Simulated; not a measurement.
Here are 2 structures of SbBi, each relaxed with r2SCAN (a PAW code). No spin polarisation and no zero-point or thermal terms; whether a cell exists isn't addressed.

- buckled honeycomb monolayer: in-plane lattice: a = 4.214 Å, b = 4.214 Å, γ = 120.0°; thickness between the outer nuclei 1.66 Å. Around Sb lie 3 Bi at 2.94 Å; around Bi lie 3 Sb at 2.94 Å.
- puckered monolayer: the sheet's in-plane cell has a = 5.038 Å, b = 4.415 Å (γ = 90.0°), and its outermost atoms lie 2.96 Å apart along the normal. Sb has 1 Sb at 2.82 Å and 2 Bi at 2.98 Å; Bi has 2 Sb at 2.98 Å and 1 Bi at 3.01 Å.

Problem. Which is lowest in energy with r2SCAN, and by how much?

Solution. With r2SCAN the two lowest, puckered monolayer and buckled honeycomb monolayer, differ by 2 meV an atom, less than the 14 meV that these k meshes can be trusted to. Other structures, not computed here, could lie lower.

Problem. Does the order change among the functionals that relaxed these cells?

Solution. Not for the lowest cell. PBEsol, LDA, PBE agree on the lowest cell. PBEsol: buckled honeycomb monolayer 58, puckered monolayer 0 meV an atom. LDA: buckled honeycomb monolayer 78, puckered monolayer 0 meV an atom.

Problem. What gaps does HSE06 give on these cells?

Solution. buckled honeycomb monolayer: 1.53 d (Γ); puckered monolayer: 0.17 d (Γ–X (0.80)) (eV; d direct, i indirect).

Problem. What gaps does PBE give on these cells?

Solution. buckled honeycomb monolayer: 1.02 d (Γ); puckered monolayer: 0.17 d (Γ–X (0.80)) (eV; d direct, i indirect).

Spin-orbit coupling is left out; in compounds of Pb, Bi, Tl or Hg it can lower a gap by up to about 1 eV, split its edges or invert the bands.

Where an edge lies off the special points, it is a point of the mesh or the k point where a search put PBE's edge or least direct gap, reused for the other functionals, whose own edges may lie a little apart.

The meshes of the hybrids are coarse, so their gaps aren't converged to the digits shown.

Time and hardware: 8 of the runs behind this (inputs of 2 atoms) took 5.7 to 45 s of wall time each (median 27 s), on 2 threads of AMD EPYC 7R13 (Zen 3), plus one NVIDIA H100 GPU for 6 of the runs. Among them: PBEsol relaxation, 5.7 s on one NVIDIA H100 GPU, with 2 threads; PBE band structure, 9.7 s on 2 threads; r2SCAN single point, 17 s on 2 threads; r2SCAN relaxation, 35 s on one NVIDIA H100 GPU, with 2 threads; HSE06 single point, 42 s on one NVIDIA H100 GPU, with 2 threads; PBE relaxation, 45 s on one NVIDIA H100 GPU, with 2 threads. Each time covers all that its run computed. The hosts were shared, and the program was a development build.
